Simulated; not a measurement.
Level of theory: DFT PBE, scalar-relativistic, plane waves, PAW. Cutoff 420 eV, Γ-centred 10×10×10 mesh (10-atom cell), Gaussian smearing of 0.02 eV, no spin polarisation.

The zero of energy is the elements' standard structures at the same level (O₂ as a molecule); no fitted shifts are applied.

Problem. Propose a candidate for an orthorhombic semiconductor made of O, S and Zn, with a gap near 0.7 eV, a formation energy near −0.99 eV/atom and a density near 4.54 g/cm³, in a cell of 10 atoms.

Solution. Zn5S3O2, space group Imm2 (No. 44). Around Zn on a site of symmetry m lie 1 O at 2.00 Å and 3 S at 2.32–2.37 Å; Zn on a second site of symmetry m has 2 O at 2.09 Å and 2 S at 2.32–2.33 Å; S on a site of symmetry m has 4 Zn at 2.32–2.37 Å; around O lie 4 Zn at 2.00–2.09 Å; 2 more sites not described.

```cif
data_structure
_symmetry_space_group_name_H-M 'P 1'
_symmetry_Int_Tables_number 1
_cell_length_a 9.6050
_cell_length_b 9.6050
_cell_length_c 9.6050
_cell_angle_alpha 158.219
_cell_angle_beta 37.735
_cell_angle_gamma 149.569
_cell_volume 166.31
loop_
_atom_site_label
_atom_site_type_symbol
_atom_site_fract_x
_atom_site_fract_y
_atom_site_fract_z
_atom_site_occupancy
Zn1 Zn 0.78204 0.09636 0.68568 1
Zn2 Zn 0.41068 0.09636 0.31432 1
Zn3 Zn 0.06913 0.16891 0.90022 1
Zn4 Zn 0.58871 0.08871 0.50000 1
Zn5 Zn 0.26869 0.16891 0.09978 1
S1 S 0.67932 0.87824 0.80108 1
S2 S 0.87744 0.87744 0.00000 1
S3 S 0.07716 0.87824 0.19892 1
O1 O 0.27880 0.87342 0.40538 1
O2 O 0.46804 0.87342 0.59462 1
```

- Volume per atom: 16.63 Å³
- Density: 4.54 g/cm³
- Energy over the elements: −0.989 eV/atom
- Gap on the 10×10×10 mesh of the 10-atom cell: 0.70 eV

The structure comes from a generated guess, relaxed at this level; another structure or a mixture of phases may lie lower. The answer needn't be unique; the calculation gave this one.

Kohn–Sham gaps at this level usually fall short of measured ones. The reference form of S is held partly by dispersion forces, which this level lacks. This cell was reached by moving the atoms of another relaxed cell at random and relaxing again, last within the group found; it had no such test of its own.

Wall times with 10 atoms in the input, where recorded: PBE single point, 3.3 s; PBE cell relaxation, 58 s. They ran on 4 threads of AMD EPYC 9B45 (Zen 5). Launch command: `dft run input.yaml --threads 4 --pin off --max-ram 8192MiB --backend cpu --events-out ev --progress --plain --runs-dir out`. This isn't a like-for-like benchmark. The hosts were shared, and the program was a development build.
